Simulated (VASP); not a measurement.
Here is a VASP 6.6.1 calculation.

INCAR

```
PREC = Accurate
ENCUT = 600
EDIFF = 1E-6
ISMEAR = 0
SIGMA = 0.03
LREAL = False
LASPH = True
NELM = 80
ALGO = Normal
ISIF = 3
LWAVE = False
LCHARG = False
GGA = PE
IVDW = 12
IBRION = 2
NSW = 90
EDIFFG = -0.01
LATTICE_CONSTRAINTS = .TRUE. .TRUE. .FALSE.
KPAR = 4
```

KPOINTS

```
regular mesh
0
Gamma
  12 12 1
```

File POSCAR:

```
PtSe2
1.0
    3.3175241600      0.0000000000      0.0000000000
   -1.6587620800      2.8730602000      0.0000000000
    0.0000000000      0.0000000000     21.1145639800
Pt Se
1 2
Direct
    0.0000000000      0.0000000000      0.5000000000
    0.3333333300      0.6666666700      0.5737539300
    0.3333333300      0.6666666700      0.4262460700
```

Potentials or basis: VASP PAW PBE potentials, release 64 (Pt, Se).

Command:

```bash
$ cat potpaw_PBE.64/Pt/POTCAR potpaw_PBE.64/Se/POTCAR > POTCAR
$ mpirun -np 4 vasp_std > vasp.out
```

(1) What does it give for the band gap on the k mesh?

(2) Estimate the space group after relaxing (to 0.05 Å).

Answers

(1) none (metal or under the smearing width).

(2) P-6m2 (No. 187).

Run time: the PBE+D3(BJ) cell relaxation behind this (3 atoms in its input) took 6.2 min (wall time) on 4 MPI ranks of Intel Xeon Platinum 8488C (Sapphire Rapids). The host was shared with other jobs, which can slow a run.
